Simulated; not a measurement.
Zincblende LaSb, relaxed with r2SCAN. Space group F-43m (No. 216), cubic; a = 7.274 Å in the conventional setting, 48.11 Å³ an atom. La has 4 Sb at 3.15 Å; Sb has 4 La at 3.15 Å.

The axes x, y and z are those of this cell:
```xyz
2
Lattice="0.0000 3.6370 3.6370 3.6370 0.0000 3.6370 3.6370 3.6370 0.0000" Properties=species:S:1:pos:R:3 pbc="T T T"
La    0.0000    0.0000    0.0000
Sb    1.8185    1.8185    1.8185
```

Unstrained: The PBE gap is direct at W: 1.310 eV. The r2SCAN gap is direct at W: 1.539 eV. The HSE06 gap is direct at W: 1.837 eV. Meshes: PBE 6×6×6, r2SCAN 6×6×6, HSE06 4×4×4. Strains are changes of length per length. After each strain the atoms were relaxed again with r2SCAN within the symmetry that the strain leaves, so tilts or polar shifts that break it weren't tested; points keep the names that they have in the unstrained zone. Simulation only: spin-unpolarised, and no claim that this is the phase found in nature.

**Question.** Estimate what biaxial -2.6 % in x and y, z held does to the gap.

**Answer.** HSE06: the gap goes from 1.837 to 1.745 eV (-0.092 eV).

**Question.** Estimate what uniaxial -3.04 % along z, other directions held does to the gap.

**Answer.** HSE06: the gap goes from 1.837 to 1.746 eV (-0.091 eV).

**Question.** Apply uniaxial +3.13 % along x, other directions held. How far does the gap move, against the unstrained cell?

**Answer.** HSE06: the gap goes from 1.837 to 1.829 eV (-0.008 eV); it turns from direct (W) to indirect (X → W [(1/4, -1/2, -1/4)]); least and direct gap lie within 0.04 eV, so its kind isn't settled.

No spin-orbit coupling is included; it can move band edges with weight on the heavy atoms by tenths of an eV.

The meshes of the hybrids are coarse, so their gaps aren't converged to the digits shown.

Wall time of the runs with 2 atoms in the input: PBE single point, 2.2 s; r2SCAN single point, 4.4 s; HSE06 single point (4 runs), 31 to 67 s each. They ran on 4 threads of AMD EPYC (Zen 3), where recorded. Launch command of the longest: `dft run input.yaml --threads 4 --pin off --max-ram 4608MiB --backend cpu --events-out ev --progress --plain --runs-dir out`. The times give a sense of scale, and aren't a controlled comparison. Some hosts were shared, so the times are rough. The program was a development build.
